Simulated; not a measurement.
This input for rocksalt-structured PdSb was spoiled on purpose:

```yaml
crystal:
  lattice:
    - [0.0, 2.7767012551, 2.7767012551]
    - [2.7767012551, 0.0, 2.7767012551]
    - [2.7767012551, 2.7767012551, 0.0]
  atoms:
    - { symbol: Pd, position: [0.5, 0.5, 0.5] }
    - { symbol: Sb, position: [0.0, 0.0, 0.0] }
basis:
  ecutwfc: 420
  ecutrho_ratio: 4
kpoints:
  mp_grid: { grid: [1, 1, 1] }
hamiltonian:
  xc: pbe
scf:
  occupations: { method: gaussian, width: 0.05 }
  max_iter: 50
output:
  forces: true
  stress: true
```

Launched as:
```sh
dft run input.yaml --threads 2 --pin off --max-ram 2662MiB --backend cpu --events-out ev --progress --plain --runs-dir out
```

What the program printed:

```
SCF iter   1: F=—  HF=-13449.126527 eV  |F-HF|=—  |Δ(HF+E_count)|=         —  Δρ=3.91e-2  dr2=4.85e-1
SCF iter   2: F=—  HF=-13449.061867 eV  |F-HF|=—  |Δ(HF+E_count)|=   6.47e-2  Δρ=2.26e-2  dr2=1.76e-1
SCF iter   3: F=—  HF=-13449.046244 eV  |F-HF|=—  |Δ(HF+E_count)|=   1.56e-2  Δρ=7.61e-3  dr2=3.73e-2
SCF iter   4: F=—  HF=-13449.050073 eV  |F-HF|=—  |Δ(HF+E_count)|=   3.83e-3  Δρ=2.88e-3  dr2=3.02e-3
SCF iter   5: F=—  HF=-13449.054249 eV  |F-HF|=—  |Δ(HF+E_count)|=   4.18e-3  Δρ=4.16e-4  dr2=4.88e-5
SCF iter   6: F=—  HF=-13449.054488 eV  |F-HF|=—  |Δ(HF+E_count)|=   2.39e-4  Δρ=1.09e-4  dr2=3.33e-6
SCF iter   7: F=—  HF=-13449.054507 eV  |F-HF|=—  |Δ(HF+E_count)|=   1.94e-5  Δρ=2.58e-5  dr2=2.56e-7
SCF iter   8: F=-13449.054508 eV  HF=-13449.054508 eV  |F-HF|=1.68e-9  |Δ(HF+E_count)|=   5.73e-7  Δρ=3.62e-6  dr2=3.27e-9
```

```
SCF 1 converged in 8 iterations: F = -13449.054508 eV  dr2 = 3.27e-9
SCF converged after 8 iterations
Free energy (F): -13449.054508 eV
E sigma→0 (E₀):  -13449.012194 eV
Entropy (-TS):   -0.084628 eV (-42.314 meV/atom)
Fermi energy:    15.737374 eV
--- Forces (eV/Å), atoms counted from 1 ---
  atom   1  Pd     0.00000000     0.00000000     0.00000000
  atom   2  Sb     0.00000000     0.00000000     0.00000000
--- Stress (GPa, compression-positive) ---
       23.049552       0.000000       0.000000
        0.000000      23.049552       0.000000
        0.000000       0.000000      23.049552
  P = ⅓ Tr σ = 23.0496 GPa (230.496 kbar)
```

Problem. What is wrong with it?

Solution. One k-point for a small cell. Against the sound input: kpoints.mp_grid.grid: [12, 12, 12] → [1, 1, 1] (the cap on iterations is only a precaution).

The run converged all the same; its pressure of 23 GPa shows the fault against the sound run's. Its energy lies 4399 meV/atom from the sound one. Run time: 0.31 s on 2 threads of Arm Neoverse V2, with other jobs on the host, peak memory 0.27 GiB. The run before the change (PBE, 420 eV, 12×12×12 mesh) gave:

```tsv
run	P (GPa)	gap on the mesh (eV)	cell moment (μB)	largest force component (eV/Å)
sound	0.0	metal	–	0.000
spoiled	23.0	metal	–	0.000
```

The start was a prototype's sites filled with these elements. The Crystallography Open Database lists the compound in space group P63/mmc, so this is a trial structure.

Of that run: The cell is a metal with an odd number of electrons, and spin polarisation wasn't tried.
